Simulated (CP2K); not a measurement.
## BeGeSb$_{2}$: one setting at a time in CP2K

Simulated with CP2K 2026.2. This is a test of settings. The cell was built from a prototype and was relaxed with r2SCAN in plane waves (unnamed code). It may be hypothetical. All runs are without spin polarisation.

Space group P3m1 (No. 156), trigonal; a = 4.140 Å, c = 6.860 Å in the conventional setting, 25.46 Å³ an atom. Around Be lie 4 Sb at 2.44–2.53 Å; around Ge lie 4 Sb at 2.63–2.67 Å; around Sb lie 1 Be at 2.53 Å and 3 Ge at 2.67 Å; around Sb lie 3 Be at 2.44 Å and 1 Ge at 2.63 Å.

The base run uses PBE in the SZV-MOLOPT-SR basis.

```
&GLOBAL
 PROJECT run
 RUN_TYPE ENERGY_FORCE
 PRINT_LEVEL LOW
&END GLOBAL
&FORCE_EVAL
 METHOD QS
 STRESS_TENSOR ANALYTICAL
 &DFT
  BASIS_SET_FILE_NAME BASIS_MOLOPT
  POTENTIAL_FILE_NAME GTH_POTENTIALS
  &QS
   EXTRAPOLATION USE_GUESS
  &END QS
  &MGRID
   CUTOFF 350
   REL_CUTOFF 50
  &END MGRID
  &XC
   &XC_FUNCTIONAL PBE
   &END XC_FUNCTIONAL
  &END XC
  &KPOINTS
   SCHEME MONKHORST-PACK 5 5 3
   SYMMETRY F
   FULL_GRID F
  &END KPOINTS
  &SCF
   ADDED_MOS 10
   EPS_SCF 1e-6
   MAX_SCF 80
   &DIAGONALIZATION
   &END DIAGONALIZATION
   &MIXING
    METHOD BROYDEN_MIXING
    ALPHA 0.3
   &END MIXING
   &SMEAR
    METHOD FERMI_DIRAC
    ELECTRONIC_TEMPERATURE [K] 232
   &END SMEAR
   &PRINT
    &ITERATION_INFO
    &END ITERATION_INFO
   &END PRINT
  &END SCF
  &PRINT
   &BAND_STRUCTURE
    FILE_NAME bands.bs
    ADDED_MOS 6
    &KPOINT_SET
     UNITS B_VECTOR
     SPECIAL_POINT 0.00000000 0.00000000 0.00000000
     NPOINTS 0
    &END KPOINT_SET
    &KPOINT_SET
     UNITS B_VECTOR
     SPECIAL_POINT 0.50000000 0.00000000 0.00000000
     NPOINTS 0
    &END KPOINT_SET
    &KPOINT_SET
     UNITS B_VECTOR
     SPECIAL_POINT 0.33333333 0.33333333 0.00000000
     NPOINTS 0
    &END KPOINT_SET
    &KPOINT_SET
     UNITS B_VECTOR
     SPECIAL_POINT 0.00000000 0.00000000 0.50000000
     NPOINTS 0
    &END KPOINT_SET
    &KPOINT_SET
     UNITS B_VECTOR
     SPECIAL_POINT 0.50000000 0.00000000 0.50000000
     NPOINTS 0
    &END KPOINT_SET
    &KPOINT_SET
     UNITS B_VECTOR
     SPECIAL_POINT 0.33333333 0.33333333 0.50000000
     NPOINTS 0
    &END KPOINT_SET
    &KPOINT_SET
     UNITS B_VECTOR
     SPECIAL_POINT 0.00000000 0.33333333 0.25000000
     NPOINTS 0
    &END KPOINT_SET
   &END BAND_STRUCTURE
  &END PRINT
 &END DFT
 &SUBSYS
  &CELL
   A 4.14026375 0.00000000 0.00000000
   B -2.07013188 3.58557359 0.00000000
   C 0.00000000 0.00000000 6.85998334
  &END CELL
  &COORD
   SCALED
   Be 0.33333333 0.66666667 -0.02244649
   Ge 0.66666667 0.33333333 0.52153494
   Sb 0.33333333 0.66666667 0.34658298
   Sb 0.66666667 0.33333333 0.90432857
  &END COORD
  &KIND Be
   BASIS_SET SZV-MOLOPT-SR-GTH
   POTENTIAL GTH-PBE
  &END KIND
  &KIND Ge
   BASIS_SET SZV-MOLOPT-SR-GTH
   POTENTIAL GTH-PBE
  &END KIND
  &KIND Sb
   BASIS_SET SZV-MOLOPT-SR-GTH
   POTENTIAL GTH-PBE
  &END KIND
 &END SUBSYS
 &PRINT
  &STRESS_TENSOR
  &END STRESS_TENSOR
  &FORCES
  &END FORCES
 &END PRINT
&END FORCE_EVAL
```

Command: `cp2k.psmp -i run.inp`. It took 3.2 s on 2 threads of Arm Neoverse V2, on a shared host, peak memory 0.23 GiB.

It converged with no gap at the points read and a pressure of 7.78 GPa (positive in compression). Pressures on CP2K's grid carry noise of some tenths of a GPa.

Each further run moved one setting: CUTOFF (density grid cutoff in Ry); ALPHA (mixing weight); XC_FUNCTIONAL (functional, with the PBE potentials kept). Changes are from the base run, which isn't itself converged in every setting; energies of another Hamiltonian, functional, basis or charge aren't compared, and those at a high electronic temperature are mostly its entropy term. CP2K's gap is over the listed points.

| setting | how it ended | gap change (eV) | energy change (meV/atom) | pressure change (GPa) | time (s) |
| --- | --- | --- | --- | --- | --- |
| CUTOFF = 280 | converged | 0.00 | -17.5 | 0.07 | 3.8 |
| ALPHA = 0.6 | converged | 0.00 | 0.0 | 0.00 | 2.6 |
| XC_FUNCTIONAL = BLYP | converged | 0.00 | – | 1.08 | 3 |
| CUTOFF = 200 | converged | 0.00 | -78.7 | 0.19 | 3.2 |
| CUTOFF = 120 | converged | 0.02 | -745.7 | 9.45 | 2.6 |
| CUTOFF = 60 (poor on purpose) | converged | 0.01 | 910.8 | -22.68 | 2.5 |

ALPHA = 0.6 changes nothing that matters here.

Spin-orbit coupling is left out, which matters wherever the heavy atoms make up the band edges.
